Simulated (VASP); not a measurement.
# MoSe2 (R3m) in VASP: settings compared

Aim: see how the results for MoSe2 move with the level of theory and the settings. Levels: PBE, r2SCAN. Tasks: single point.

Everything below comes from runs of VASP 6.6.1. Logs are shortened: lines on timing, memory, paths and dates and some standing lists are left out, and cuts for length are marked.

### Step 1. The cell of the first run

Symmetry: R3m, No. 160, trigonal system. Conventional cell: a = 3.239 Å, b = 3.239 Å, c = 19.599 Å, α = 90.00°, β = 90.00°, γ = 120.00°. Mo (site symmetry 3m) has 6 Se at 2.51 Å as nearest neighbours. Around Se (site symmetry 3m) lie 3 Mo at 2.51 Å. Se (site symmetry 3m) is surrounded by 3 Mo at 2.51 Å.

The cell was built by a generator and needn't be a form met in nature.

### Step 2. Single point, PBE (biaxial_xy strain -2.1%)

INCAR reads:

```
ALGO = Fast
EDIFF = 1E-7
ENCUT = 520
GGA = PE
ISIF = 2
ISMEAR = -1
LASPH = T
LCHARG = T
LELF = T
LREAL = F
LVHAR = T
LWAVE = F
NBANDS = 20
NELM = 100
PREC = Accurate
SIGMA = 0.02
```

KPOINTS reads:

```
k-points
0
Gamma
  10 10 10
```

POSCAR reads:

```
MoSe2
1.0
    1.6192533149      0.9348763372      6.5331238605
   -1.6192533149      0.9348763372      6.5331238605
    0.0000000000     -1.8697526745      6.5331238605
Mo Se
1 2
Direct
   -0.0000262881     -0.0000262881     -0.0000262881
    0.4189844388      0.4189844388      0.4189844388
    0.2477085162      0.2477085162      0.2477085162
```

Potentials or basis: VASP PAW PBE potentials, release 64 (Mo_sv, Se).

The run is started by

```
cat potpaw_PBE.64/Mo_sv/POTCAR potpaw_PBE.64/Se/POTCAR > POTCAR
mpirun -np 1 vasp_std > vasp.out
```

OUTCAR:

```text
EDIFF = 1E-7
   ENCUT = 520
   GGA = PE
   ISIF = 2
   ISMEAR = -1
   LASPH = T
   LREAL = F
   NELM = 100
   PREC = Accurate

 ion  position               nearest neighbor table
   1  1.000  1.000  1.000-   3 2.51   3 2.51   3 2.51   2 2.51   2 2.51   2 2.51
   2  0.419  0.419  0.419-   1 2.51   1 2.51   1 2.51
   3  0.248  0.248  0.248-   1 2.51   1 2.51   1 2.51

  LATTYP: Found a trigonal (rhomboedric) cell.
 ALAT       =     6.7954162816
 COS(alpha) =     0.8864394591

  Lattice vectors:

 A1 = (   1.6192533149,   0.9348763372,   6.5331238605)
 A2 = (  -1.6192533149,   0.9348763372,   6.5331238605)
 A3 = (   0.0000000000,  -1.8697526745,   6.5331238605)

Analysis of symmetry for initial positions (statically):
=====================================================================
 Subroutine PRICEL returns:
 Original cell was already a primitive cell.

 Routine SETGRP: Setting up the symmetry group for a
 trigonal (rhombohedral) supercell.

 Subroutine GETGRP returns: Found  6 space group operations
 (whereof  6 operations were pure point group operations)
 out of a pool of 12 trial point group operations.

The static configuration has the point symmetry C_3v.

Analysis of symmetry for dynamics (positions and initial velocities):
=====================================================================
 Subroutine PRICEL returns:
 Original cell was already a primitive cell.

 Routine SETGRP: Setting up the symmetry group for a
 trigonal (rhombohedral) supercell.

 Subroutine GETGRP returns: Found  6 space group operations
 (whereof  6 operations were pure point group operations)
 out of a pool of 12 trial point group operations.

The dynamic configuration has the point symmetry C_3v.

 Subroutine INISYM returns: Found  6 space group operations
 (whereof  6 operations are pure point group operations),
 and found     1 'primitive' translations

----------------------------------------------------------------------------------------

                                     Primitive cell

  volume of cell :      59.3391

  direct lattice vectors                    reciprocal lattice vectors
     1.619253315  0.934876337  6.533123860     0.308784299  0.178276698  0.051022044
    -1.619253315  0.934876337  6.533123860    -0.308784299  0.178276698  0.051022044
     0.000000000 -1.869752674  6.533123860     0.000000000 -0.356553396  0.051022044

  length of vectors
     6.795416282  6.795416282  6.795416282     0.360185471  0.360185471  0.360185471

  position of ions in fractional coordinates (direct lattice)
     0.999973712  0.999973712  0.999973712
     0.418984439  0.418984439  0.418984439
     0.247708516  0.247708516  0.247708516

  ion indices of the primitive-cell ions
   primitive index   ion index
                 1           1
                 2           2
                 3           3

----------------------------------------------------------------------------------------

 KPOINTS: k-points

Automatic generation of k-mesh.
 Grid dimensions read from file:
 generate k-points for:   10   10   10

 Generating k-lattice:

  Cartesian coordinates                     Fractional coordinates (reciprocal lattice)
     0.030878430  0.017827670  0.005102204     0.100000000  0.000000000  0.000000000
    -0.030878430  0.017827670  0.005102204     0.000000000  0.100000000  0.000000000
     0.000000000 -0.035655340  0.005102204     0.000000000  0.000000000  0.100000000

  Length of vectors
     0.036018547  0.036018547  0.036018547

  Shift w.r.t. Gamma in fractional coordinates (k-lattice)
     0.000000000  0.000000000  0.000000000

 Subroutine IBZKPT returns following result:
 ===========================================

 Found    116 irreducible k-points:

 Following reciprocal coordinates:
            Coordinates               Weight
  0.000000  0.000000  0.000000      1.000000
  0.100000  0.000000  0.000000      6.000000
  0.200000  0.000000  0.000000      6.000000
  0.300000 -0.000000  0.000000      6.000000
  0.400000  0.000000 -0.000000      6.000000
  0.500000  0.000000  0.000000      3.000000
[... 16 lines left out ...]
  0.300000  0.300000  0.000000      6.000000
  0.400000  0.300000  0.000000     12.000000
 [... further k-points ...]
   k-points           NKPTS =    116   k-points in BZ     NKDIM =    116   number of bands    NBANDS=     20
   number of dos      NEDOS =    301   number of ions     NIONS =      3
   total plane-waves  NPLWV = 157464
   dimension x,y,z NGX =    54 NGY =   54 NGZ =   54
   dimension x,y,z NGXF=   108 NGYF=  108 NGZF=  108
   ions per type =               1   2
   NGX,Y,Z   is equivalent  to a cutoff of  13.21, 13.21, 13.21 a.u.
   NGXF,Y,Z  is equivalent  to a cutoff of  26.42, 26.42, 26.42 a.u.
 SYSTEM =  unknown system
   PREC   = accura    normal or accurate (medium, high low for compatibility)
   ISTART =      0    job   : 0-new  1-cont  2-samecut
   ICHARG =      2    charge: 1-file 2-atom 10-const
   ISPIN  =      1    spin polarized calculation?
   LNONCOLLINEAR =      F non collinear calculations
   LSORBIT =      F    spin-orbit coupling
   LASPH  =      T    aspherical Exc in radial PAW
   ENCUT  =  520.0 eV  38.22 Ry    6.18 a.u.  12.63 12.63 12.63*2*pi/ulx,y,z
   NELM   =    100;   NELMIN=  2; NELMDL= -5     # of ELM steps
   EDIFF  = 0.1E-06   stopping-criterion for ELM
   LREAL  =      F    real-space projection
   EDIFFG = 0.1E-05   stopping-criterion for IOM
   NSW    =      0    number of steps for IOM
   IBRION =     -1    ionic relax: 0-MD 1-quasi-New 2-CG
   NFREE  =      0    steps in history (QN), initial steepest desc. (CG)
   ISIF   =      2    stress and relaxation
   ISYM   =      2    0-nonsym 1-usesym 2-fastsym
   POTIM  = 0.5000    time-step for ionic-motion
   TEBEG  =    0.0;   TEEND  =   0.0 temperature during run
   PSTRESS=    0.0 pullay stress
   NELECT =      26.0000    total number of electrons
   NUPDOWN=      -1.0000    fix difference up-down
   EMIN   =  10.00;   EMAX   =-10.00  energy-range for DOS
   EFERMI =   0.00;   METHOD = LEGACY
   ISMEAR =    -1;   SIGMA  =   0.02  broadening in eV -4-tet -1-fermi 0-gaus
   EFERMI_NEDOS =   21; number of points for ismear=-14 and -15
   IALGO  =     68    algorithm
   IMIX   =      4    mixing-type and parameters
     AMIX     =   0.40;   BMIX     =  1.00
     AMIX_MAG =   1.60;   BMIX_MAG =  1.00
  volume/ion in A,a.u.               =      19.78       133.48
  Fermi-wavevector in a.u.,A,eV,Ry     =   1.243423  2.349729 21.035979  1.546101
  Thomas-Fermi vector in A             =   2.377734
   LORBIT       =      0    0 simple, 1 ext, 2 COOP (PROOUT), +10 PAW based schemes
   GGA     = PE    functional components
   LHFCALC =     F    Hartree Fock is set to
   AEXX    =    0.0000 exact exchange contribution
   IVDW    =     0    specifies the selected vdW correction
   LEPSILON=     F    determine dielectric tensor
   LRPA    =     F    only Hartree local field effects (RPA)
 non-spin polarized calculation
 RMM-DIIS sequential band-by-band and
  energy-cutoff  :      520.00
  volume of cell :       59.34
 maximum number of plane-waves:      1620
 NGX is ok and might be reduce to    54
   NGX = 25   NGY = 25   NGZ = 25

 number of electron      25.9999999 magnetization

 Free energy of the ion-electron system (eV)
  ---------------------------------------------------
  ext. energy  EPLUGINS =         0.00000000
  ---------------------------------------------------
  free energy    TOTEN  =       -19.88141577 eV

  energy without entropy =      -19.88141577  energy(sigma->0) =      -19.88141577

 E-fermi :   7.0552     XC(G=0): -10.7717

 val. band max:        6.5401632685   @ k =   0.5000   0.5000   0.5000
 cond. band min:       7.4859663232   @ k =  -0.2000   0.2000   0.0000
 fundamental gap:      0.9458030547
 Fermi energy:         7.0552240208

 k-point     1 :       0.0000    0.0000    0.0000
  band No.  band energies     occupation
      1     -54.4682      2.00000
      2     -28.6708      2.00000
      3     -28.4253      2.00000
      4     -28.4253      2.00000
      5      -8.3164      2.00000
      6      -6.9615      2.00000
[... 12 lines left out ...]
     19      14.8666      0.00000
     20      14.9718      0.00000

 k-point     2 :       0.1000    0.0000    0.0000
  band No.  band energies     occupation
      1     -54.4653      2.00000
      2     -28.6644      2.00000
      3     -28.4557      2.00000
      4     -28.4322      2.00000
      5      -8.1652      2.00000
      6      -6.8890      2.00000
[... 12 lines left out ...]
     19      15.0875      0.00000
     20      15.6773      0.00000

 k-point     3 :       0.2000    0.0000    0.0000
  band No.  band energies     occupation
      1     -54.4578      2.00000
      2     -28.6477      2.00000
      3     -28.5345      2.00000
      4     -28.4503      2.00000
      5      -7.7390      2.00000
      6      -6.6853      2.00000
[... 12 lines left out ...]
     19      15.3368      0.00000
     20      15.8838      0.00000

 k-point     4 :       0.3000   -0.0000    0.0000
  band No.  band energies     occupation
      1     -54.4485      2.00000
      2     -28.6305      2.00000
      3     -28.6270      2.00000
      4     -28.4725      2.00000
      5      -7.1285      2.00000
      6      -6.3995      2.00000
[... 429 lines left out ...]
 k-point    23 :       0.3000    0.3000    0.0000
  band No.  band energies     occupation
      1     -54.4485      2.00000
      2     -28.6305      2.00000
      3     -28.6270      2.00000
      4     -28.4725      2.00000
      5      -7.0811      2.00000
      6      -6.4628      2.00000
[... 12 lines left out ...]
     19      14.4271      0.00000
     20      15.0394      0.00000

 k-point    24 :       0.4000    0.3000    0.0000
  band No.  band energies     occupation
      1     -54.4433      2.00000
      2     -28.6708      2.00000
      3     -28.6154      2.00000
      4     -28.4981      2.00000
      5      -6.6794      2.00000
      6      -6.2844      2.00000
[... 12 lines left out ...]
     19      14.0923      0.00000
     20      15.2436      0.00000

 [... further k-points ...]

------------------------ aborting loop because EDIFF is reached ----------------------------------------

  FORCE on cell =-STRESS in cart. coord.  units (eV):
  Direction    XX          YY          ZZ          XY          YZ          ZX
  --------------------------------------------------------------------------------------
  -------------------------------------------------------------------------------------
  Total        2.7716616      2.7716616      1.8257900      0.0000000     -0.0000000      0.0000000
  in kB       74.8358490     74.8358490     49.2969791      0.0000000     -0.0000000      0.0000000
  external PRESSURE =      66.3228924 kB  Pullay stress =       0.0000000 kB

 VOLUME and BASIS-vectors are now :
 -----------------------------------------------------------------------------
  energy-cutoff  :      520.00
  volume of cell :       59.34
      direct lattice vectors                 reciprocal lattice vectors
     1.619253315  0.934876337  6.533123860     0.308784299  0.178276698  0.051022044
    -1.619253315  0.934876337  6.533123860    -0.308784299  0.178276698  0.051022044
     0.000000000 -1.869752674  6.533123860     0.000000000 -0.356553396  0.051022044

 POSITION                                       TOTAL-FORCE (eV/Angst)
 -----------------------------------------------------------------------------------
      0.00000     -0.00000     19.59886         0.000000     -0.000000      0.001041
      0.00000     -0.00000      8.21183         0.000000     -0.000000      0.254219
      0.00000     -0.00000      4.85493         0.000000      0.000000     -0.255261
 -----------------------------------------------------------------------------------
    total drift:                                0.000000     -0.000000      0.000077

  FREE ENERGIE OF THE ION-ELECTRON SYSTEM (eV)
  ---------------------------------------------------
  free  energy   TOTEN  =       -19.8814157655 eV

  energy  without entropy=      -19.8814157655  energy(sigma->0) =      -19.88141577
```

Run time: 7.4 min. Hardware: 1 thread of Intel Xeon Platinum 8488C (Sapphire Rapids), shared host; peak memory 0.46 GiB.

Results:

```
Free energy            : -19.8814 eV
Pressure               : 6.6 GPa
Largest force          : 0.255 eV/Å
Band gap on the k mesh : 0.95 eV, indirect (least direct gap 1.77 eV)
```

Forces on the atoms (eV/Å):
```
Mo   0.000  0.000  0.001
Se   0.000  0.000  0.254
Se   0.000  0.000 -0.255
```

(Part 1 of 2 ends here.)
